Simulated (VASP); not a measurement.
Set up this calculation in VASP 6.6.1, as the native input.

| Item | Value |
| --- | --- |
| Task | electrostatic potential |
| Functional | LDA |
| Potentials or basis | VASP PAW LDA potentials, release 64 (Mg, Se) |
| Cutoff | 520 eV |
| k mesh | 6 × 4 × 6 |
| Occupations | gaussian, width 0.02 eV |
| Spin | no spin polarisation |
| Further INCAR settings | ALGO = Normal; EDIFF = 1e-06 |

The structure of MgSe lies in POSCAR:

```
MgSe                                    
1.0
    4.1803312507      0.0000000000      0.0000000000
    0.0000000000      5.9118811500      0.0000000000
    0.0000000000      0.0000000000      4.1188065733
  Mg              Se            
     2     2
Direct
     0.0000000000000000    0.9984937967092971    0.0000000000000000
     0.5000000000000000    0.4984937967092971    0.5000000000000000
     0.0000000000000000    0.2515062032907029    0.5000000000000000
     0.5000000000000000    0.7515062032907029    0.0000000000000000
```

The cell comes from a database or a generator and needn't be the stable form of this composition.

The input as run:

INCAR

```
PREC = Accurate
ENCUT = 520
EDIFF = 1E-6
ISMEAR = 0
SIGMA = 0.02
LREAL = F
LASPH = T
NELM = 100
ALGO = Normal
ISIF = 2
LWAVE = F
LCHARG = T
GGA = CA
LVHAR = T
```

KPOINTS

```
Automatic mesh
0
Gamma
  6 4 6
```

Potentials or basis: VASP PAW LDA potentials, release 64 (Mg, Se).

Command:

```console
$ cat potpaw_LDA.64/Mg/POTCAR potpaw_LDA.64/Se/POTCAR > POTCAR
$ mpirun -np 1 vasp_std > vasp.out
```

Results of the run:

| Quantity | Value |
| --- | --- |
| Pressure | -0.4 GPa |
| Largest force | 0.004 eV/Å |
| Band gap on the k mesh | 2.48 eV |

Run time: 16 s on 1 thread of Intel(R) Xeon(R) 6975P-C (Granite Rapids) (shared host), peak memory 0.21 GiB.
